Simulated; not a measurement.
LaP built on the zincblende prototype, relaxed with r2SCAN: space group F-43m (No. 216), cubic; conventional cell a = 6.633 Å, 36.48 Å³ an atom. La has 4 P at 2.87 Å; P has 4 La at 2.87 Å. The cell was then strained (x, y and z are the cube axes), with the atoms relaxed again; stress is positive in compression. Spin-unpolarised throughout. Whether this structure exists isn't addressed.

- Uniaxial +1.0 % along x, other directions held: r2SCAN's stress changes by -0.51 GPa along the strain and -0.46 GPa across it.
- Isotropic -1.61 % on every length: the pressure changes by +2.57 GPa, and the HSE06 gap (W) goes from 2.107 to 2.064 eV.
- Epitaxial strain of -0.65 % in the (001) plane: the free normal strain is +1.16 % and the in-plane stress changes by +0.10 GPa.
- Uniaxial strain of -1.05 % along [111], atoms relaxed: the xy stress changes by +0.067 GPa.

Estimate C₁₁, C₁₂ and the bulk modulus from the uniaxial step.
With compression positive, C₁₁ ≈ −Δσ∥/ε = (+0.51)/(+0.0100) = 51 GPa and C₁₂ ≈ (+0.46)/(+0.0100) = 46 GPa; B = (C₁₁ + 2C₁₂)/3 = 48 GPa. A one-sided step carries third-order terms: it reads low by some per cent.

What bulk modulus does the isotropic step give?
Δ ln V = 3 ln(0.9839) = -0.0487, so B ≈ −ΔP/Δ ln V = 53 GPa, against 48 GPa from C₁₁ and C₁₂; one-sided steps of finite size carry third-order terms.

Give the volume deformation potential of that gap and its pressure coefficient.
a_V = ΔE_g/Δ ln V = (-0.043)/(-0.0487) = +0.88 eV; dE_g/dP = −a_V/B = -17 meV/GPa, with HSE06's gap and r2SCAN's modulus.

What do the film's normal strain and stress say about the elastic constants?
ε⊥/ε∥ = (+0.0116)/(-0.0065) = -1.78, which linear elasticity sets to −2C₁₂/C₁₁ = -1.80 from the uniaxial step. The biaxial modulus is M = −Δσ/ε∥ = 15 GPa (C₁₁ + C₁₂ − 2C₁₂²/C₁₁ = 14 GPa).

How much elastic energy does the film store, with 36.48 Å³ an atom?
u = M ε∥² = −Δσ ε∥ = -0.10 × (-0.0065) = 0.0007 GPa, and 1 GPa Å³ is 6.2415 meV: 0.15 meV an atom. The total energies of the two runs differ by 0.14 meV an atom.

Estimate C₄₄.
A strain ε along [111] has ε_xy = ε/3 = -0.00350, an engineering shear of 2ε/3, so C₄₄ ≈ −Δσ_xy/(2ε/3) = 10 GPa, atoms relaxed.

Spin-orbit coupling is left out.

Where an edge lies off the special points, it is a point of the mesh or the k point where a search put PBE's edge or least direct gap, reused for the other functionals, whose own edges may lie a little apart.

The meshes of the hybrids are coarse, so their gaps aren't converged to the digits shown.

Wall time of the runs with 2 atoms in the input: r2SCAN single point (5 runs), 1.8 to 3.3 s each; HSE06 single point (2 runs), 17 to 22 s each. They ran on 4 threads of Arm Neoverse V1 (where recorded). Launch command of the longest: `dft run input.yaml --threads 4 --pin off --max-ram 4608MiB --backend cpu --events-out ev --progress --plain --runs-dir out`. The times give a sense of scale, and aren't a controlled comparison. Some hosts were shared, so the times are rough. The program was a development build.
